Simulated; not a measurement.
# Charge transition levels of Ga started on a Cs site in cubic perovskite CsPbBr3

Supercell of 40 atoms (a = 11.763 Å, b = 11.763 Å, c = 11.763 Å, α = 90.00°, β = 90.00°, γ = 90.00°), the single k point (¼, ¼, ¼) without its symmetry partners, the program with PAW and plane waves, without spin–orbit coupling. Each charge state was relaxed with PBEsol; other functionals are single points on PBEsol atoms; where several starts ran, each row takes the lowest. The valence top and gap of the host come from its small cell on a dense mesh, with the band extrema sought between the mesh points, lined up by the mean potential. Energies hold the monopole and alignment terms (assumed dielectric constant 20) and put the Fermi level at the host's valence top.

PBEsol (host gap 1.44 eV):

```
charge  energy less that of q = +2 (eV)  moment (μB)  nearest atoms to the placed atom or the middle of the vacant sites (Å)
    +2                            0.000  0 (no spin)                             Br 2.32, Br 2.33, Br 2.37, Br 2.40, Pb 3.56
   +1*                            1.253          0.2                                               Br 2.88, Br 2.91, Br 2.93
     0                            0.070  0 (no spin)                             Br 2.90, Br 3.12, Br 3.12, Br 3.13, Br 3.14
```

**Question.** Where do the PBEsol transition levels lie? A level (q/q′) is [E(q′) − E(q)]/(q − q′).

**Answer.** Among the charges computed, from the valence top: (+2/0) at 0.03 eV.

**Question.** With a host gap of 2.14 eV, estimate where HSE06 puts the levels of the charges +2, 0.

**Answer.** Among the charges computed, from the valence top: (+2/0) at 0.28 eV, across charges that are missing here (it is a level only if those are never the lowest).

HSE06 (host gap 2.14 eV):

```
charge  energy less that of q = +2 (eV)  moment (μB)  nearest atoms to the placed atom or the middle of the vacant sites (Å)
    +2                            0.000  0 (no spin)                             Br 2.32, Br 2.33, Br 2.37, Br 2.40, Pb 3.56
     0                            0.565  0 (no spin)                             Br 2.90, Br 3.12, Br 3.12, Br 3.13, Br 3.14
```

* the charge sits partly or wholly in a band of the host, so this cell can't place a level with this state, and a match or miss with it says little.

A level within a few tenths of an eV of an edge may be shallow, or near the edge only because that functional's gap is too small. A cell of this size at one k point can't place a shallow carrier.

Semilocal functionals tend to spread a hole or an electron that a hybrid traps, and a hybrid on PBEsol atoms lacks the distortion that traps it.

Each state relaxed from few starts and may have missed a lower structure; the structure can change with the charge, also beyond the atoms listed.

The alignment term reaches 0.76 eV here, and the levels are uncertain by a good part of that.

The ideal cubic host may itself distort around the defect, which enters these energies.

Spin–orbit coupling would shift the host's band edges by tenths of an eV or more.

By PBEsol the host's top filled band at this k point lies 0.89 eV below the valence top and its lowest empty band 0.73 eV above the conduction edge. A charge in those bands shifts the levels by as much, and the point-charge term doesn't apply to it.

The two charge states computed in both functionals read most naturally as Ga(III) at +2 and Ga(I) in the neutral cell, where Ga⁺ simply replaces Cs⁺. The bond lengths support this: the shortest Ga–Br distances grow from 2.32–2.40 Å to 2.90–3.14 Å as the 4s pair is filled. Empty 4s and 4p orbitals make Ga(III) a strong acceptor for bromide electrons, whereas Ga(I) is larger and binds weakly, largely through electrostatics.

HSE06 places the two-electron level low in the gap, so of these two states the neutral one is favoured over most Fermi levels. Short, strong Ga(III)–Br bonds repay part of the cost of removing the 4s pair, which probably keeps +2 competitive near the valence top. The higher level in HSE06 may reflect a valence top that drops more than the Ga 4s state. Because only energy differences between charges are given, they don't show whether Ga prefers the Cs site to a Pb or interstitial site.

Wall times, where recorded: PBEsol single point (5 runs), 1.6 to 68 s each on 2 to 8 threads, plus one NVIDIA GB300 GPU for one of the runs; PBEsol relaxation (3 runs, 40 atoms), 26 to 33 s each on one NVIDIA GB200 or GB300 GPU, with 8 threads; HSE06 single point (7 runs), 6 s to 6.8 min each on 2 to 8 threads, plus one NVIDIA GB200 or GB300 or H100 GPU for 5 of the runs. They ran on 2 to 8 threads of AMD EPYC 7R13 or Arm Neoverse V2 (where recorded), plus one NVIDIA GB200 or GB300 or H100 GPU for 9 of the runs. Launch command of the longest: `dft run in.yaml --threads 7 --pin off --max-ram 13300MiB --runs-dir r --events-out ev --progress --plain`. The times give a sense of scale, and aren't a controlled comparison. Some machines were shared with other jobs. The program was a development build.
